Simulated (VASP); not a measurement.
Set up this calculation in VASP 6.6.1, as the native input.

* Task: single point
* Functional: LDA
* Potentials or basis: VASP PAW LDA potentials, release 64 (Al, P)
* Cutoff: 520 eV
* k mesh: 6 × 6 × 4
* Occupations: fermi-dirac, width 0.02 eV
* Spin: no spin polarisation
* Dipole correction: no
* Further INCAR settings: ALGO = Normal; EDIFF = 1e-07; NBANDS = 16

The structure of AlP lies in POSCAR:

```
AlP
1.0
    4.0365915197      0.0000000000      0.0000000000
   -2.0182957598      3.4957908007      0.0000000000
    0.0000000000      0.0000000000      5.4050161154
Al P
2 2
Direct
    0.3333333333      0.6666666667      0.2500000000
    0.6666666667      0.3333333333      0.7500000000
    0.6666666667      0.3333333333      0.2500000000
    0.3333333333      0.6666666667      0.7500000000
```

The cell was built by a generator and needn't be a form met in nature.

One way to write it, as run:

INCAR

```
SYSTEM = AlP
PREC = Accurate
ENCUT = 520
EDIFF = 1E-7
ISMEAR = -1
SIGMA = 0.02
LREAL = .False.
LASPH = .True.
NELM = 100
ALGO = Normal
ISIF = 2
LWAVE = .False.
LCHARG = .False.
NBANDS = 16
```

KPOINTS

```
regular mesh
0
Gamma
  6 6 4
  0 0 0
```

Potentials or basis: VASP PAW LDA potentials, release 64 (Al, P).

Launch:

```sh
$ cat potpaw_LDA.64/Al/POTCAR potpaw_LDA.64/P/POTCAR > POTCAR
$ mpirun -np 1 vasp_std > vasp.out
```

Results of the run:

| Property | Result |
| --- | --- |
| Pressure | 0.0 GPa |
| Band gap on the k mesh | none (metal or under the smearing width) |

Run time: 13 s on 1 thread of AMD EPYC 9R45 96-Core Processor (Zen 5), on a shared host, peak memory 0.13 GiB.
